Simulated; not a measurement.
**Relaxing an invented VCrO4 structure**

Theory: DFT PBE, scalar-relativistic, plane waves, PAW. Cutoff 420 eV, Gaussian smearing, Γ-centred meshes. Cell and atoms relax first on a coarse mesh, the cell is then made exact in the group found at 0.06 to 0.08 Å, and last on a converged mesh; the steps can't lower the symmetry of their start. Collinear spin, starting moments V 2.0; Cr 3.0 μB.

The guess for VCrO4 was made by a generator: random cell by space group and Wyckoff sites (P-43m, No. 215). Its size is a rough estimate.

```
V Cr O
1.0
     4.23502    0.00000    0.00000
     0.00000    4.23502    0.00000
     0.00000    0.00000    4.23502
V Cr O
1 1 4
Direct
  0.00000 0.00000 0.00000
  0.50000 0.50000 0.50000
  0.76362 0.76362 0.76362
  0.23638 0.23638 0.76362
  0.23638 0.76362 0.23638
  0.76362 0.23638 0.23638
```

Formation energies are uncorrected and refer to the elements' standard structures at the same level (O₂ as a molecule).

Problem. Where does the relaxation end?

Solution. The symmetry stays P-43m (No. 215). The volume per atom shrinks by 7.2 %, from 12.7 to 11.8 Å³. The shortest distance goes from 1.73 Å (V–O) to 1.76 Å (V–O). Conventional cell: a = 4.131 Å. V has 4 O at 1.76 Å; around Cr lie 4 O at 1.82 Å; O is surrounded by 1 V at 1.76 Å and 1 Cr at 1.82 Å.

Space group P-43m (No. 215). a = 4.131 Å, b = 4.131 Å, c = 4.131 Å, α = 90.00°, β = 90.00°, γ = 90.00°
```tsv
atom	site	symmetry	x	y	z
V	1a	-43m	0.0000	0.0000	0.0000
Cr	1b	-43m	0.5000	0.5000	0.5000
O	4e	.3m	0.7541	0.7541	0.7541
```

Problem. How does it come out in energy, and is it a metal?

Solution. The formation energy is −1.94 eV/atom and the gap on the 8×8×8 mesh of the 6-atom cell is 0 eV (a metal). The net moment per atom is 0.50 μB and the moment by site is V 0.5; Cr 1.8 μB.

The last run used collinear spin and Gaussian smearing of 0.10 eV. In such compounds of Cr and V a zero gap at this level may well be an artefact, since no Hubbard U is applied. The magnetic state reached may not be the lowest. Symmetry constrained the relaxation, so the result can be a saddle point. Another cell of the same search, in Cmm2, lies 209 meV/atom lower, so this cell isn't the stable form at this level. Site moments count only spheres around the atoms; the net moment includes the space between them.

Cost: 3 of the runs behind this (PBE cell relaxation; inputs of 6 atoms) took 14 to 90 s of wall time each, on 1 to 4 threads of Arm Neoverse V2. Launch command of the longest: `dft run input.yaml --threads 1 --pin off --max-ram 2560MiB --backend cpu --events-out ev --progress --plain --runs-dir out`. The hosts were shared, and the program was a development build.
